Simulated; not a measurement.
The elements of this relaxed trial crystal are hidden behind letters.

```
lattice vectors (Å)
   3.3238    1.9190    4.9486
  -3.3238    1.9190    4.9486
   0.0000   -3.8380    4.9486
fractional positions
X 0.7500 0.7500 0.7500
X 0.2500 0.2500 0.2500
Z 0.5000 0.5000 0.5000
Z 0.0000 0.0000 0.0000
Q 0.9246 0.2500 0.5754
Q 0.5754 0.9246 0.2500
Q 0.2500 0.5754 0.9246
Q 0.0754 0.7500 0.4246
Q 0.4246 0.0754 0.7500
Q 0.7500 0.4246 0.0754
```

The calculation used an electronic-structure code, DFT PBE, scalar-relativistic, plane waves, PAW. Cutoff 420 eV, Γ-centred 6×6×6 mesh (10-atom cell), Gaussian smearing of 0.10 eV, no spin polarisation.

* Space group: R-3c (No. 167)
* Conventional cell: a = 6.648 Å, c = 14.846 Å
* Volume per atom: 18.94 Å³
* Density: 5.22 g/cm³
* Formation energy: −2.39 eV/atom
* Gap on the 6×6×6 mesh of the 10-atom cell: 0 eV (a metal)

Energies are uncorrected and count from the elements' standard states at the same level.

Question: X is an s-block element of period 4, Z is a d-block element of period 6 and Q is a p-block element of period 2. Which elements are they?

Answer: X = Ca, Z = Hg, Q = F, so the formula is CaHgF3. Density times volume gives a mean mass of 5.22 × 18.94/1.6605 = 59.5 u per atom, and this set has 59.5 u. Ca has 3 F at 2.16 Å; around Hg lie 6 F at 2.56 Å; around F lie 1 Ca at 2.16 Å and 2 Hg at 2.56 Å. Other sets within the hints have nearly the same mass, so mass alone doesn't settle it; this one was computed.

Spin–orbit coupling, which can matter for Hg, is left out. A structure relaxed within its symmetry needn't be a true minimum.

Wall-clock times with 10 atoms in the input, where recorded: PBE single point, 5.8 s; PBE cell relaxation (2 runs), 76 to 83 s each. They ran on one thread of Arm Neoverse V2. Launch command: `dft run input.yaml --threads 1 --pin off --max-ram 2560MiB --backend cpu --events-out ev --progress --plain --runs-dir out`. The times give a sense of scale, and aren't a controlled comparison. The hosts were shared, and the program was a development build.
